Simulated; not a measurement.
The system is GePd.

```
CELL_PARAMETERS angstrom
3.17167 0.00000 0.00000
0.00000 3.17167 0.00000
0.00000 0.00000 3.17167
ATOMIC_POSITIONS crystal
Ge 0.00000 0.00000 0.00000
Pd 0.50000 0.50000 0.50000
```

The cell was built by a generator and needn't be a form met in nature.

```yaml
Program: an electronic-structure code
Task: relaxation of cell and atoms
Functional: HSE06
Potentials_or_basis: built-in PAW
Cutoff: "420 eV (not typed: the program's choice for these potentials)"
k_mesh: 4 × 4 × 4
Occupations: fermi-dirac, width 0.05 eV
Spin: no spin polarisation
```

At the start: volume 15.95 Å³/atom.

Task: Where does the relaxation end?

Result: It ends after 5 steps and the volume is 15.12 Å³/atom (-5.2 %); space group Pm-3m (No. 221, to 0.05 Å).

The path:
```
step  energy change (eV)  largest force (eV/Å)  volume (Å³)
   1              0.0000                0.0000        31.91
   2             -0.0182                0.0000        29.04
   3             -0.0413                0.0000        30.37
   4             -0.0417                0.0000        30.23
   5             -0.0396                0.0000        30.23
```

Final structure:
```cif
data_structure
_symmetry_space_group_name_H-M 'P 1'
_symmetry_Int_Tables_number 1
_cell_length_a 3.1152
_cell_length_b 3.1152
_cell_length_c 3.1152
_cell_angle_alpha 90.000
_cell_angle_beta 90.000
_cell_angle_gamma 90.000
_cell_volume 30.23
loop_
_atom_site_label
_atom_site_type_symbol
_atom_site_fract_x
_atom_site_fract_y
_atom_site_fract_z
_atom_site_occupancy
Ge1 Ge 0.00000 0.00000 0.00000 1
Pd1 Pd 0.50000 0.50000 0.50000 1
```

Caveat: the k mesh is coarse (spacing up to 0.50 Å⁻¹), so the values aren't converged, least of all with exact exchange; the plane-wave basis is chosen anew once the cell has moved, so the energies of steps on either side of that aren't comparable; the PAW data sets come from PBE, with cores solved anew for the run's functional, which leaves a small shift of forces and pressure.

Time and hardware: a run of the HSE06 cell relaxation behind this (2 atoms in its input) took 57 s of wall time on 2 threads of Intel Xeon Platinum 8259CL (Skylake/Cascade Lake), with a peak memory of 0.77 GiB. The command was `dft run input.yaml --threads 2 --pin off --max-ram 5632MiB --backend cpu --events-out ev --progress --plain --runs-dir out`. The host was shared with other jobs. The program was a development build.
